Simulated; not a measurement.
Method: DFT PBE, scalar-relativistic, plane waves, PAW. Cutoff 420 eV, Γ-centred meshes of about 0.25 Å⁻¹ or finer for metals and 0.3 Å⁻¹ for insulators (2π included), Gaussian smearing. No spin polarisation.

A search over trial structures of Si6B gave this relaxed cell.

```cif
data_structure
_symmetry_space_group_name_H-M 'P 1'
_symmetry_Int_Tables_number 1
_cell_length_a 6.3986
_cell_length_b 6.3986
_cell_length_c 6.3986
_cell_angle_alpha 99.488
_cell_angle_beta 99.488
_cell_angle_gamma 99.488
_cell_volume 249.84
loop_
_atom_site_label
_atom_site_type_symbol
_atom_site_fract_x
_atom_site_fract_y
_atom_site_fract_z
_atom_site_occupancy
Si1 Si 0.40063 0.14386 0.02220 1
Si2 Si 0.59937 0.85614 0.97780 1
Si3 Si 0.60491 0.74144 0.31050 1
Si4 Si 0.39509 0.25856 0.68949 1
Si5 Si 0.02220 0.40063 0.14386 1
Si6 Si 0.97780 0.59937 0.85614 1
Si7 Si 0.68949 0.39509 0.25856 1
Si8 Si 0.31050 0.60491 0.74144 1
Si9 Si 0.14386 0.02220 0.40063 1
Si10 Si 0.85614 0.97780 0.59937 1
Si11 Si 0.25856 0.68949 0.39509 1
Si12 Si 0.74144 0.31050 0.60491 1
B1 B 0.09697 0.09697 0.09697 1
B2 B 0.90303 0.90303 0.90303 1
```

Problem. Is this structure dynamically stable?

Solution. As far as tested, yes. The phonons at Γ show no imaginary mode. (Phonon run: 6×6×6 k mesh, Gaussian smearing of 0.10 eV.) After random moves of the atoms it relaxes back. Other q points weren't tested. The optical modes at Γ run from 143 to 723 cm⁻¹. Si on its first site has 1 B at 2.06 Å and 3 Si at 2.36–2.41 Å; Si on its second site has 4 Si at 2.35–2.36 Å; B is surrounded by 1 B at 1.76 Å and 3 Si at 2.06 Å.

Phonons of metals hang on the k mesh and the smearing.

Wall time of the runs, where recorded: PBE cell relaxation (14 atoms), 41 s on one thread; PBE phonon run, 2.4 min on 3 threads. They ran on AMD EPYC 9R45 (Zen 5). Launch command of the longer: `dft run input.yaml --threads 3 --pin off --max-ram 7680MiB --backend cpu --events-out ev --progress --plain --runs-dir out`. This isn't a like-for-like benchmark. The hosts were shared, and the program was a development build.
